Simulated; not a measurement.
**TiGaNi: input and output**

input.yaml

```yaml
crystal:
  lattice:
    - [3.503685, 5.917693, 0.128973]
    - [-3.471422, 5.899066, 0.047594]
    - [0.037912, 0.047491, 3.243365]
  atoms:
    - { symbol: Ni, position: [0.01002, 0.004247, 0.494035] }
    - { symbol: Ga, position: [0.319922, 0.343381, 0.044832] }
    - { symbol: Ni, position: [0.660569, 0.661694, 0.999944] }
    - { symbol: Ni, position: [0.297577, 0.699849, 0.998319] }
    - { symbol: Ga, position: [0.714627, 0.022486, 0.979093] }
    - { symbol: Ga, position: [0.981659, 0.286477, 0.016428] }
    - { symbol: Ti, position: [0.607771, 0.388427, 0.544512] }
    - { symbol: Ti, position: [0.392122, 0.994536, 0.482902] }
    - { symbol: Ti, position: [0.998386, 0.624835, 0.495227] }
kpoints:
  mp_grid: { grid: [3, 3, 6], shift: [0.5, 0.5, 0.0] }
magnetization:
  spin_polarized: false
scf:
  occupations: { method: fermi_dirac }
  lower_state_search: "off"
  max_iter: 200
hamiltonian:
  pseudopotentials: { kind: paw }
  xc: pbe
basis:
  ecutwfc: 420
  fft_grid_basis: typed
output:
  forces: true
  stress: true
  eigenvalues: true
  bader: true
  populations: true
  elf: true
  write_potential: true
  volumetric_format: npy
  dos:
    e_range: [-12, 8]
    de: 0.05
    projected: { site_lists: { Ga: [Ga], Ni: [Ni], Ti: [Ti] } }
checkpoint:
  read: saved_state
```

The saved state is an earlier solution for the same cell, perhaps on another mesh. 

Output (shortened):

```
Pseudopotentials: kind: paw
Pseudopotential: Ni, paw, valence charge 18, recommended cutoff 420 eV (normal), Ni.paw
Pseudopotential: Ga, paw, valence charge 13, recommended cutoff 420 eV (normal), Ga.paw
Pseudopotential: Ti, paw, valence charge 12, recommended cutoff 420 eV (normal), Ti.paw
Functional definition: PBE
  exchange = pbe_x(kappa = kappa, mu = beta*pi^2/3)
  correlation = pbe_c(beta = beta)
Crystal: 9 atoms, lattice volume = 133.616 Å³
Basis set: ecut = 420 eV, 2635 PW (Γ), exchange–correlation on 96×96×48 points (8 copies of the dense FFT grid, shifted against one another)
Bands: 78, of which v1, the nominal top of the filled ones, is band 65 counted from 1 (64 counted from 0)
Symmetry: 1 space group operations
Space group: P1 (ITA 1), of the structure as read, at distance tolerance 5.1e-5 Å
k-points: 28 of 54 (time reversal used)
Initial density: read from a saved state, or passed on in memory by an earlier SCF of this step, an earlier step, the calling program or the single point that the run made first
Functional: x = pbe(κ = 0.804, μ = 0.2195), c = pbe(β = 0.0667)
SCF iter   1: F=—  Δρ=1.64e-3  dr2=3.25e-3
SCF iter   2: F=—  Δρ=8.49e-4  dr2=9.75e-4
SCF iter   3: F=—  Δρ=1.36e-4  dr2=3.39e-5
SCF iter   4: F=—  Δρ=6.08e-5  dr2=4.23e-6
SCF iter   5: F=—  Δρ=2.71e-5  dr2=9.88e-7
SCF iter   6: F=—  Δρ=7.60e-6  dr2=1.13e-7
SCF iter   7: F=-36370.6177 eV  Δρ=3.01e-6  dr2=1.97e-8
Free energy (F): -36370.6177 eV
Harris-Foulkes:  -36370.6177 eV  (|F-HF|=1.58e-8)
Internal energy: -36370.3988 eV  (E = F + TS)
E sigma→0 (E₀):  -36370.5083 eV
Entropy (-TS):   -0.2188 eV (-24.315 meV/atom)
Fermi energy:    13.8395 eV
--- Per-component energies (eV) ---
  E_band       = -1495.1559
  E_kinetic    = 2011.1561
  E_local      = -19933.6366  (includes V_loc(G=0)·N_el)
  E_nonlocal   = 3199.3578
  E_hartree    = 8706.7698
  E_xc         = -756.2392
  E_vxc        = -870.6707  (∫ρ·V_xc dr)
  E_paw        = -13993.7699  (= ΣΔE_a)
  E_vpaw       = -3314.9022  (= ΣTr[D̂ρ^β])
  E_aug_tail   = 0.0016  (compensation charges beyond the density's cutoff)
  E_ewald      = -15604.0383
  E_smearing   = -0.2188  (= −TS)
--- Forces (eV/Å), atoms counted from 1 ---
  atom   1  Ni    -0.0340    -0.4162     0.2889
  atom   2  Ga     0.1449     0.1286    -0.6340
  atom   3  Ni     0.0518     1.1810     0.0983
  atom   4  Ni    -0.8527    -0.0639    -0.0400
  atom   5  Ga     1.4734    -0.3238     0.3875
  atom   6  Ga     0.3315    -0.2495    -0.2503
  atom   7  Ti    -0.9578     1.0433    -0.8585
  atom   8  Ti     0.6847    -1.4480     0.5539
  atom   9  Ti    -0.8418     0.1485     0.4541
--- Stress (GPa, compression-positive) ---
       -3.1904       0.0948      -1.5683
        0.0948      -3.5171      -3.2750
       -1.5683      -3.2750      -6.7574
  P = ⅓ Tr σ = -4.4883 GPa (-44.883 kbar)
--- Löwdin populations: 9 sites ---
  site symbol       q [e]
     0     Ni     17.5362
     1     Ga     13.7212
     2     Ni     17.6176
     3     Ni     17.6344
     4     Ga     13.7500
     5     Ga     13.7075
     6     Ti     11.4430
     7     Ti     11.4553
     8     Ti     11.3803
  spilling = 0.0058 (of n_electrons = 129.0000)
--- Bader charges: 9 sites ---
  site symbol  charge [e]  shift [e]
     0     Ni     -0.6727     0.0025
     1     Ga     -0.8446     0.0024
     2     Ni     -0.9983     0.0035
     3     Ni     -0.5863     0.0020
     4     Ga     -0.3998     0.0008
     5     Ga     -0.2054     0.0005
     6     Ti      1.2435     0.0044
     7     Ti      1.2232     0.0032
     8     Ti      1.2405     0.0031
```

Origin: a cell with a point defect, so it need not be a known compound. Caveats: no spin polarisation, so a magnetic state may lie lower; the k mesh is coarse if the cell is a metal; atoms or cell far from equilibrium.

Run time: the run behind this (9 atoms in its input) took 2.1 min on 2 threads (processor not recorded). The program was a development build.
